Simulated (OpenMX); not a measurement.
Crystal: VAs.

```
V As
1.0
     3.06811    0.00000    0.00000
     0.00000    3.06811    0.00000
     0.00000    0.00000    3.06811
V As
1 1
Direct
  0.00000 0.00000 0.00000
  0.50000 0.50000 0.50000
```

The cell was built by a generator and needn't be a form met in nature.

Base run:

| Item | Value |
| --- | --- |
| Program | OpenMX 3.8.5 |
| Functional | PBE |
| Dispersion | D3 |
| Potentials or basis | OpenMX 2013 PBE set, V6.0-s3p2d2, As7.0-s3p2d2, grid cutoff 500 Ry |
| k mesh | 7 × 7 × 7 |
| Occupations | fermi-dirac, width 0.05 eV |
| Spin | collinear spin, ferromagnetic start |
| Starting moments | [2.0, 0.0] μB |

Its results: band gap on the k mesh none (metal or under the smearing width); pressure -3.0 GPa; net moment 0.00 μB per cell.

Problem. The run is repeated on the same cell with these changes: dispersion from D3 to none. What comes out?

Solution. Band gap on the k mesh none (metal or under the smearing width); pressure 3.2 GPa; net moment 0.00 μB per cell.

Dispersion adds attraction, which lowers the pressure at fixed volume and, as a term added to the energy, leaves the levels alone.

Caveats: the basis of atomic orbitals isn't converged, which shifts pressures, moduli and gaps; pairwise dispersion overbinds metals, which lowers pressure and volume (some runs).

Not every run made on this cell is shown here.

Wall-clock times with 2 atoms in the input: PBE single point, 14 min; PBE+D3 single point, 14 min. They ran on one thread of Intel Xeon at 2.5 GHz (Skylake/Cascade Lake). This isn't a like-for-like benchmark. The hosts were shared with other jobs.
